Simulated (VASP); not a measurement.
# FeP under changes of volume

One of the cells (13.793 Å³/atom); the others are scaled copies at fixed shape and fractional positions:

```
CELL_PARAMETERS angstrom
2.64012 0.00000 0.00000
-1.32005 2.28641 0.00000
0.00000 0.00000 4.57009
ATOMIC_POSITIONS crystal
Fe 0.00000 0.00000 0.50000
P 0.00000 0.00000 0.00000
```

The cell was built by a generator and needn't be a form met in nature.

* Program: VASP 6.6.1
* Functional: PBE
* Potentials or basis: VASP PAW PBE potentials, release 64 (Fe, P)
* Cutoff: 520 eV
* k mesh: 12 × 12 × 6
* Occupations: fermi-dirac, width 0.05 eV
* Spin: collinear spin, ferromagnetic start
* Starting moments: [3.0, 0.0] μB

```csv
volume (Å³/atom),energy over the lowest point (meV/atom),pressure (GPa),moment (μB per cell)
12.712,?,?,?
12.982,8.21,5.3,2.20
13.253,1.10,2.7,2.27
13.793,0.00,-2.1,2.33
14.064,5.42,-4.2,2.36
14.334,14.25,-6.1,2.39
```

Task: What does the run at 12.712 Å³/atom give?

Result: Energy over the lowest point 19.38 meV/atom; pressure 7.8 GPa; moment 2.09 μB per cell.

Worked out: A Birch-Murnaghan fit of order 3 (a polynomial in V^(-2/3)) to the other rows has its minimum at 13.55 Å³/atom with B0 = V·E''(V) = 122 GPa and B' = 3.1 at fixed shape and positions, which overstates the stiffness. It gives 20.20 meV/atom at 12.712 Å³/atom, against the run's 19.38, and -dE/dV = 8.6 GPa, against 7.8. A parabola through the other rows of the moment, of slope 0.225 μB per Å³/atom there, extrapolates to 2.15 μB, against the run's 2.09.

Energies are extrapolated to zero smearing.

Caveats: a cell with one magnetic atom can't hold antiferromagnetic order, which such compounds often take.

Time and hardware: 6 timed runs behind this (PBE equation of state; inputs of 2 atoms) needed 44 to 53 s of wall time each (median 48 s), on one MPI rank of AMD EPYC 9R45 (Zen 5). Launch command: `mpirun -np 1 vasp_std > vasp.out`. The hosts were shared with other jobs, which can slow a run.
